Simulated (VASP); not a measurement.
Crystal: NiO.

```xyz
2
Lattice="2.7831 0.0000 0.0000 -1.3915 2.4102 0.0000 0.0000 0.0000 2.7161" Properties=species:S:1:pos:R:3 pbc="T T T"
Ni    0.0000    0.0000    0.0000
O     1.3915    0.8034    1.3581
```

Measurements of this composition are mostly on another form, of space group No. 225.

Base run:

```yaml
Program: VASP 6.6.1
Functional: LDA
Potentials_or_basis: VASP PAW LDA potentials, release 64 (Ni, O)
Cutoff: 520 eV
k_mesh: 8 × 8 × 7
Occupations: gaussian, width 0.05 eV
Spin: collinear spin, zero start
Starting_moments: "[0.0, 0.0] μB"
Hubbard_terms: Ni d U = 7 eV
```

Its results: band gap on the k mesh none (metal or under the smearing width); pressure -30.5 GPa; net moment 0.00 μB per cell.

Question: The run is repeated on the same cell with these changes: hubbard terms from Ni d U = 7 eV to Ni d U = 4 eV; further incar settings from ALGO = Normal; EDIFF = 1e-06 to ALGO = Fast; EDIFF = 1e-07; NBANDS = 19. What comes out?

Answer: Band gap on the k mesh none (metal or under the smearing width); pressure -25.6 GPa; net moment 0.00 μB per cell.

Caveats: the pressure on the cell as given is tens of GPa (some runs).

Timing: of two timed runs behind this (LDA+U single point; inputs of 2 atoms), the shorter took 15 s of wall time and the longer 26 s, on one MPI rank of Intel Xeon Platinum 8488C (Sapphire Rapids). Launch command: `mpirun -np 1 vasp_std > vasp.out`. The hosts were shared with other jobs.
